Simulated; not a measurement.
# LaGe: from the start to rest

Wanted: the geometry at rest of LaGe (a known structure type filled with other elements, at an estimated volume), relaxing cell and atoms, and its electronic structure there.

Method: DFT, r2SCAN, no spin polarisation, plane waves, PAW.

### Step 1. Geometry

Cell: a = 4.190 Å, b = 4.830 Å, c = 6.205 Å, α = 112.85°, β = 89.93°, γ = 89.62°. Nearest neighbours (Å): Ge1: 2 Ge at 2.71 to 2.77, 1 La at 2.99; Ge2: 2 Ge at 2.71 to 2.77, 7 La at 3.11 to 3.60; La3: 6 Ge at 2.99 to 3.60; La4: 7 Ge at 3.18 to 3.52.

Structure file:

```
Ge La
1.0
    -4.19031   -0.01368    0.00851
    -0.01605   -4.83013    0.00233
    -0.00372    2.41232    5.71677
Ge La
2 2
Cartesian
  -3.1008 0.1304 1.1215
  -0.9849 -2.3156 5.0729
  -3.3004 -0.0487 4.1028
  -1.0183 -2.3967 1.8392
```

The first density is read from a saved solution for the starting cell.

### Step 2. The relaxation

The input, input.yaml:

```yaml
crystal:
  lattice:
    - [-4.19031117, -0.01367641, 0.0085072]
    - [-0.01605401, -4.83013089, 0.0023348]
    - [-0.00371717, 2.41231961, 5.71677395]
  atoms:
    - { symbol: Ge, position: [0.739558, 0.068322, 0.195045] }
    - { symbol: Ge, position: [0.230723, 0.921573, 0.886657] }
    - { symbol: La, position: [0.785599, 0.365636, 0.716353] }
    - { symbol: La, position: [0.240216, 0.655872, 0.32109] }
kpoints:
  mp_grid: { grid: [4, 4, 3], shift: [0.5, 0.0, 0.5] }
magnetization:
  spin_polarized: false
scf:
  occupations: { method: methfessel_paxton, width: 0.1631 }
  lower_state_search: "off"
hamiltonian:
  pseudopotentials: { kind: paw }
  xc: r2scan
basis:
  ecutwfc: 500
  fft_grid_basis: typed
relax:
  max_steps: 80
  cell: { p_target: 0.0 }
output:
  forces: true
  stress: true
  eigenvalues: true
  bader: true
  populations: true
  elf: true
  write_potential: true
  volumetric_format: npy
  dos:
    e_range: [-12, 8]
    de: 0.05
    projected: { site_lists: { Ge: [Ge], La: [La] } }
checkpoint:
  read: saved_state
```

Launch:

```
$ dft run input.yaml --threads 2 --pin off --max-ram 2560MiB --backend cpu --events-out ev --progress --plain --runs-dir out
```

The program printed, shortened:

```text
Warning: RAYON_NUM_THREADS=2 ignored (pool sized by the plan → 2); use --threads N
La: projections on atomic orbitals take those of the free atom [Kr 4d10] 4f0 5s2 5p6 5d1 6s2, of charge +0.00 (hamiltonian.pseudopotentials.projection_atoms); the dataset's partial waves leave at most 1.9e-5 of an orbital's norm unspanned inside its sphere
[...]
Pseudopotentials: kind: paw
Pseudopotential: Ge, paw, valence charge 14, recommended cutoff 500 eV (meta_gga), Ge.paw
Pseudopotential: La, paw, valence charge 11, recommended cutoff 500 eV (meta_gga), La.paw
Functional definition: r2SCAN
[...]
Crystal: 4 atoms, lattice volume = 115.728 Å³
Basis set: ecut = 500 eV, 2959 PW (Γ), exchange–correlation on 128×144×192 points (64 copies of the dense FFT grid, shifted against one another)
Bands: 30, of which v1, the nominal top of the filled ones, is band 25 counted from 1 (24 counted from 0)
Symmetry: 1 space group operations
Space group: P1 (ITA 1), of the structure as read, at distance tolerance 4.9e-5 Å
k-points: 24 of 48 (time reversal used)
[...]
SCF iter   1: F=—  HF=-21138.378944 eV  |F-HF|=—  |Δ(HF+E_count)|=         —  Δρ=6.09e-4  dr2=2.12e-4  dr2_τ=4.75e-4  ethr=5.89e-7  ⟨swp⟩=5.3  Hψ=5264  notcnv=0
[...]
relax step   1: F+E_penalty+E_count = -21138.38246675 eV  Δ(F+E_penalty+E_count) = +0.000e0 eV  max|allowed force component| = 1.360e0 eV/Å  Δτ_max = 0.0000 Å  P = -3.480 GPa  Ω = 115.728 Å³  (6 SCF iters, dr2 threshold 1.00e-7 eV, accepted)
[...]
relax step   3: F+E_penalty+E_count = -21138.82306059 eV  Δ(F+E_penalty+E_count) = -4.010e-2 eV  max|allowed force component| = 1.964e-1 eV/Å  Δτ_max = 0.1118 Å  P = +1.394 GPa  Ω = 106.120 Å³  energy of the carried Pulay correction = +2.260e-3 eV  (8 SCF iters, dr2 threshold 4.00e-7 eV, accepted)
[...]
relax step   4: F+E_penalty+E_count = -21138.83637163 eV  Δ(F+E_penalty+E_count) = -1.331e-2 eV  max|allowed force component| = 4.221e-2 eV/Å  Δτ_max = 0.0405 Å  P = -0.154 GPa  Ω = 108.259 Å³  energy of the carried Pulay correction = +1.740e-3 eV  (7 SCF iters, dr2 threshold 4.00e-7 eV, accepted)
[...]
```

### Step 3. The output, continued

Output, continued, shortened:

```text
SCF iter   1: F=—  HF=-21138.833524 eV  |F-HF|=—  |Δ(HF+E_count)|=         —  Δρ=8.85e-4  dr2=1.52e-3  dr2_τ=1.56e-3  ethr=3.17e-6  ⟨swp⟩=3.4  Hψ=4411  notcnv=0
[...]
relax step   5: F+E_penalty+E_count = -21138.83747526 eV  Δ(F+E_penalty+E_count) = -1.104e-3 eV  max|allowed force component| = 1.270e-2 eV/Å  Δτ_max = 0.0123 Å  P = -0.023 GPa  Ω = 108.100 Å³  energy of the carried Pulay correction = +1.779e-3 eV  (7 SCF iters, dr2 threshold 2.54e-7 eV, accepted)
[...]
relax step   6: F+E_penalty+E_count = -21138.83752570 eV  Δ(F+E_penalty+E_count) = -5.044e-5 eV  max|allowed force component| = 1.883e-3 eV/Å  Δτ_max = 0.0023 Å  P = +0.011 GPa  Ω = 108.049 Å³  energy of the carried Pulay correction = +1.791e-3 eV  (6 SCF iters, dr2 threshold 1.01e-8 eV, accepted)
[...]
    - [-4.088739796624209, 0.0001456917405292295, 3.599889559913541e-5]
    - [-0.0002448065323720741, -4.67236928827788, 0.0011742819367381789]
    - [0.00010064126301622019, 2.334871770099066, 5.655230314907555]
  atoms:
    - { symbol: Ge, position: [0.7490252992156976, 0.07989852776223719, 0.1845218484500561] }
    - { symbol: Ge, position: [0.2490347354675451, 0.9258316570852698, 0.8750635516344168] }
    - { symbol: La, position: [0.7489971681225032, 0.36373665751373224, 0.7526780865980828] }
    - { symbol: La, position: [0.24903879719425445, 0.6419361576387608, 0.3068815133174443] }
--- Löwdin populations: 4 sites ---
  site symbol       q [e]
     0     Ge     14.2721
     1     Ge     14.2721
     2     La     10.6919
     3     La     10.6920
  spilling = 0.001439 (of n_electrons = 50.000000)
--- Bader charges: 4 sites ---
  site symbol  charge [e]  shift [e]
     0     Ge     -1.2572     0.0000
     1     Ge     -1.2571     0.0000
     2     La      1.2572     0.0000
     3     La      1.2572     0.0000
  estimated error of the sums over rays = 5.4e-4 e
```

Wall time 2.3 min (2 threads of Arm Neoverse V1, shared host); peak memory 0.67 GiB.

Step by step:

```
step  energy from step 1 (eV/cell)  largest force component (eV/Å)  pressure (GPa)  volume (Å³)
   1                        0.0000                          1.3603           -3.48       115.73
   2                       -0.4005                          0.3483           -1.52       110.64
   3                       -0.4406                          0.1964            1.39       106.12
   4                       -0.4539                          0.0422           -0.15       108.26
   5                       -0.4550                          0.0127           -0.02       108.10
   6                       -0.4551                          0.0019            0.01       108.05
   7                       -0.4534                          0.0019            0.01       108.05
```

Step 1 is the start. Step 7 repeats the geometry before on a plane-wave basis chosen anew for that cell, so the energy can jump there without any move; the table keeps such jumps.

| input's cell | before | after | change |
| --- | --- | --- | --- |
| a (Å) | 4.190 | 4.089 | -2.4 % |
| b (Å) | 4.830 | 4.672 | -3.3 % |
| c (Å) | 6.205 | 6.118 | -1.4 % |
| α (°) | 112.85 | 112.42 | -0.43° |
| β (°) | 89.93 | 90.00 | +0.07° |
| γ (°) | 89.62 | 90.00 | +0.38° |
| volume (Å³/atom) | 28.93 | 27.01 | -6.6 % |

Largest move: La3, 0.27 Å, apart from the change of the cell.

### Step 4. Total and projected density of states

Counts of states in windows (eV from the Fermi level; tetrahedra), total and projected:

```
from    to  total  Ge s  Ge p  La s  La d  La f
-8.0  -7.0   1.22  0.79  0.14  0.03  0.21  0.01
-7.0  -6.0   0.78  0.49  0.10  0.05  0.12  0.01
-6.0  -5.0   0.00  0.00  0.00  0.00  0.00  0.00
-5.0  -4.0   0.00  0.00  0.00  0.00  0.00  0.00
-4.0  -3.0   1.35  0.02  0.82  0.20  0.26  0.01
-3.0  -2.0   3.25  0.07  1.99  0.18  0.86  0.06
-2.0  -1.0   3.17  0.05  1.65  0.10  1.17  0.09
-1.0   0.0   2.00  0.02  0.46  0.05  1.29  0.09
 0.0   1.0   2.60  0.05  0.40  0.06  1.71  0.30
```

The bands computed are complete only to about 1.7 eV above the Fermi level.

### Step 5. Atomic charges

By element, from the tables in the log (a charge is positive for electrons lost): Löwdin charges also hold the electrons that the projection spills.

```
element  atoms  Bader charge (e)  Bader volume (Å³)  Löwdin charge (e)
     Ge      2             -1.26               28.5              -0.27
     La      2             +1.26               25.5              +0.31
```

### Step 6. Maps of the fields

Maps in the plane spanned by b and c at height 0.749 along a (axes of the input's cell), one cell: b runs left to right (14 points from zero), c bottom to top (19 points), 112° apart. These are the smooth PAW fields, not the true ones near the nuclei.

Valence density. Ten steps from '0' (0.06 e/Å³) to '9' (43.10 e/Å³), finer at the low end (step k begins (100^(k/10) - 1)/99 of the way up):
```
00000111100000
00001232200000
00013333210000
00123333200000
00233233200000
00233332100000
00223321000000
00112110000000
00000000000000
00000000000000
00000000000000
00110000000000
12221000000000
25531000000001
59841000000012
79721000000013
55310000000012
21100000000011
10000000000000
```

ELF. Ten even steps from '0' (0.01) to '9' (0.86):
```
43212577511234
21028999830122
10289879940012
11796018940122
13992029931232
15994389611342
14999997213542
02689851125642
11133110245542
22111122333333
66666664322235
87667875211357
65456885212478
41035884213786
00025874235874
00036874347863
00257742247853
33466311125653
34542112112554
```

Atoms within 0.2 Å of the plane, in fractions of b and c: Ge at (0.08, 0.18), La at (0.36, 0.75).

At the density minimum on some short contacts:

```
contact  length (Å)  minimum at (fraction)  density (e/Å³)   ELF
Ge1–Ge2       2.691                   0.50           0.324  0.61
La3–Ge2       3.177                   0.50           0.174  0.18
La3–La4       3.742                   0.50           0.075  0.06
```

### Step 7. Outcome

| quantity | value |
| --- | --- |
| moves | 5 |
| energy gained | 113.8 meV/atom |
| largest move | 0.27 Å (La3) |
| space group (0.01 Å), before / after | P1 / Cmcm |
| cell | a = 4.089 Å, b = 4.672 Å, c = 6.118 Å, α = 112.42°, β = 90.00°, γ = 90.00° |
| volume | 27.01 Å³/atom (-6.6 %) |
| pressure at the end | 0.01 GPa |
| formation energy (elements from separate runs) | -0.92 eV/atom |
| character | metal |
| density of states, mean within 0.25 eV of the Fermi level | 3.9 per eV per cell |
| Bader charges | Ge -1.26, La +1.26 e |

The volume shrank by 6.6 %, and the largest move of an atom is 0.27 Å apart from the change of the cell; the energy fell by 113.8 meV per atom. Within 0.01 Å the space group went from P1 to Cmcm. It is a metal; within 0.25 eV of the Fermi level the density of states averages 3.9 per eV per cell, mostly La d (68 %) and Ge p (19 %). Set against separate runs on the elements (Ge diamond, La dhcp), it forms at -0.92 eV per atom, which says nothing yet of rival compounds. By Bader's partition La gives up most (+1.26 e) and Ge takes most (-1.26 e).

Caveats: the k mesh is coarse for a cell without a gap; wide smearing.
